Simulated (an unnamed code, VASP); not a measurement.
**WS2: VASP beside the unnamed code**

```xyz
3
Lattice="3.1513 0.0000 0.0000 -1.5756 2.7291 0.0000 0.0000 0.0000 21.3400" Properties=species:S:1:pos:R:3 pbc="T T T"
S     1.5756    0.9097    7.4332
S     1.5756    0.9097   10.5566
W     0.0000    1.8194    8.9950
```

Alike in both runs: task single point; functional PBEsol; dispersion D3(BJ); k mesh 12 × 12 × 1; occupations gaussian, width 0.04 eV; no spin polarisation.

|  | VASP | unnamed code |
| --- | --- | --- |
| version | VASP 6.6.1 | unnamed code |
| potentials or method | VASP PAW PBE potentials, release 64 (S, W_sv) | scalar-relativistic, plane waves, PAW |
| plane-wave cutoff (eV) | 520 | 420 |
| valence electrons in the cell | 26 | 26 |

The unnamed code gave:

| Quantity | Value |
| --- | --- |
| gap on the k mesh at the Fermi level (eV) | 1.90 |
| least direct gap on the mesh (eV) | 1.90 |
| rms of the force components (eV/Å) | 0.006 |

Problem. Estimate VASP's values.

Solution. gap on the k mesh at the Fermi level (eV): 1.91; least direct gap on the mesh (eV): 1.91; rms of the force components (eV/Å): 0.016.

The unnamed code warned: «xc_potential_rough_in_thin_density».

Caveats: the PAW data sets were made with another functional, which shifts forces and pressure a little (VASP); spin-orbit coupling is left out, which moves the levels of the heavy elements. Expect the measured gap to be larger: semilocal functionals such as PBEsol lack the derivative discontinuity.

How long it took:

- unnamed code: 1.3 s of wall time on 2 threads of an AMD EPYC 9R45 (Zen 5), started by `dft run input.yaml --threads 2 --pin off --max-ram 5120MiB --backend cpu --events-out ev --progress --plain --runs-dir out`.

Each run was timed once on a shared host, so it is rough. A time includes anything else that the run computed. The unnamed code was a development build. These times show the scale of the cost.
